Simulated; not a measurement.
# Structure optimisation: osmium, A15

The calculation used DFT, revPBE, plane waves (420 eV) with PAW, scalar-relativistic. (PAW data from PBE, frozen cores regenerated.)

k-point mesh 5×5×5, Fermi-Dirac smearing 0.1 eV, no spin polarisation. Cell and atoms relax.

Starting structure:

```
Os
1.0
     4.81930    0.00000    0.00000
     0.00000    4.81930    0.00000
     0.00000    0.00000    4.81930
Os
8
Direct
  0.00000 0.00000 0.00000
  0.50000 0.50000 0.50000
  0.25000 0.00000 0.50000
  0.75000 0.00000 0.50000
  0.50000 0.25000 0.00000
  0.50000 0.75000 0.00000
  0.00000 0.50000 0.25000
  0.00000 0.50000 0.75000
```

Problem. What cell does the relaxation end in?

Solution. Pm-3n with a = 4.924 Å; 14.93 Å³ per atom against 13.99 at the start (6.7 %).

Problem. How much energy does the relaxation gain?

Solution. 71.5 meV per atom.

Path of the relaxation (the plane waves are chosen anew near the end, which can shift the energy a little):

```csv
step,E − E(final) (meV/atom),V (Å³/atom),P (GPa),max force (eV/Å)
0,71.50,13.991,26.11,0.000
1,1.01,15.013,-1.96,0.000
2,0.44,14.928,-0.03,0.000
3,0.00,14.928,-0.06,0.000
4,0.00,14.925,0.00,0.000
5,0.00,14.925,0.00,0.000
```

The revPBE relaxation behind this (8 atoms in its input) took 15 s on 4 threads of Arm Neoverse N1, with a peak memory of 0.52 GiB. Launch command: `dft run input.yaml --threads 4 --pin off --max-ram 8192MiB --backend cpu --events-out ev --progress --plain --runs-dir out`. The host was shared, so the time is rough. The program was a development build.
